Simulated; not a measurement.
# Li3H4Rh: a short molecular-dynamics run

What does Li3H4Rh do over 20 steps of 0.25 fs under a Langevin thermostat and barostat at 300 K and 1 GPa? The cell is a defect cell of 8 atoms, taken as it stands, without a relaxation.

Program: an electronic-structure code. Level of theory: DFT PBE, plane waves, PAW, scalar-relativistic, no spin polarisation. These are calculated values, not measurements.

### Step 1. Starting point

The cell holds 8 atoms (H4Li3Rh): a = 4.164 Å, b = 4.986 Å, c = 4.988 Å, α = 100.03°, β = 114.71°, γ = 65.43°.

As a file:

```
CELL_PARAMETERS angstrom
-0.00392 0.00161 4.16395
3.20363 -3.20614 2.07771
3.20555 3.20413 -2.08376
ATOMIC_POSITIONS crystal
Li 0.38796 0.41058 0.22240
Li 0.77121 0.84638 0.38893
Li 0.63776 0.58369 0.80215
H 0.36132 0.73021 0.39032
H 0.03379 0.67455 0.78326
H 0.70273 0.21981 0.63767
H 0.93919 0.35005 0.23114
Rh 0.98048 0.00274 0.98789
```

### Step 2. The run

Contents of input.yaml:

```yaml
crystal:
  lattice:
    - [-0.00392, 0.001614, 4.163955]
    - [3.203629, -3.206136, 2.077714]
    - [3.205546, 3.204132, -2.083755]
  atoms:
    - { symbol: Li, position: [0.387961, 0.410584, 0.222397] }
    - { symbol: Li, position: [0.771214, 0.846382, 0.388928] }
    - { symbol: Li, position: [0.637763, 0.583686, 0.802151] }
    - { symbol: H, position: [0.361322, 0.730211, 0.390319] }
    - { symbol: H, position: [0.033787, 0.674552, 0.783257] }
    - { symbol: H, position: [0.702735, 0.219813, 0.637674] }
    - { symbol: H, position: [0.939193, 0.350054, 0.231137] }
    - { symbol: Rh, position: [0.980483, 0.002744, 0.987893] }
kpoints:
  mp_grid: { grid: [4, 3, 3] }
magnetization:
  spin_polarized: false
scf:
  occupations: { method: cold, width: 0.15 }
hamiltonian:
  pseudopotentials: { kind: paw }
  xc: pbe
basis:
  ecutwfc: 420
md:
  timestep: 0.25
  n_steps: 20
  ensemble: npt_langevin
  temperature: 300.0
  initial_velocities: maxwell_boltzmann
  seed: 579941
  pressure: 1.0
```

Started as:

```sh
> dft run input.yaml --threads 2 --pin off --max-ram 2560MiB --backend cpu --events-out ev --progress --plain --runs-dir out
```

**Question.** What will these runs give? Wanted: temperature, first and last step; temperature, second half; potential energy, second half; largest change of the conserved energy; volume, first and last step; mean square displacement, second half.

**Answer**, as computed:

```
                              quantity                           value
                                length             20 steps of 0.25 fs
      temperature, first and last step                   262 and 668 K
              temperature, second half   mean 483 K, from 320 to 668 K
         potential energy, second half     -39 meV/atom from the start
largest change of the conserved energy                   0.06 meV/atom
           volume, first and last step         10.69 and 10.58 Å³/atom
 mean square displacement, second half  H 0.014, Li 0.001, Rh 0.000 Å²
```

Against a set 300 K the second half averages 483 K, going from 320 to 668 K over that half. The conserved energy strays from its start by at most 0.06 meV/atom, 0.1 % of the mean kinetic energy, so a step of 0.25 fs is short enough over this time. The farthest move is 0.24 Å, against a mean nearest distance of 1.8 Å at the start: no atom has changed site so far. The volume changes by -1.1 % from first to last step, and is still moving at the end, so it is no equilibrium value. A run of 5 fs with 8 atoms shows the motion but fixes no equilibrium value. The nuclei move classically, without zero-point motion, which matters most for hydrogen. The k-mesh is coarse.

The run behind this (8 atoms in its input) needed 44 s (wall time) on 2 threads of Intel Xeon 6975P-C (Granite Rapids), with a peak memory of 0.39 GiB. The host was shared, and the program was a development build.
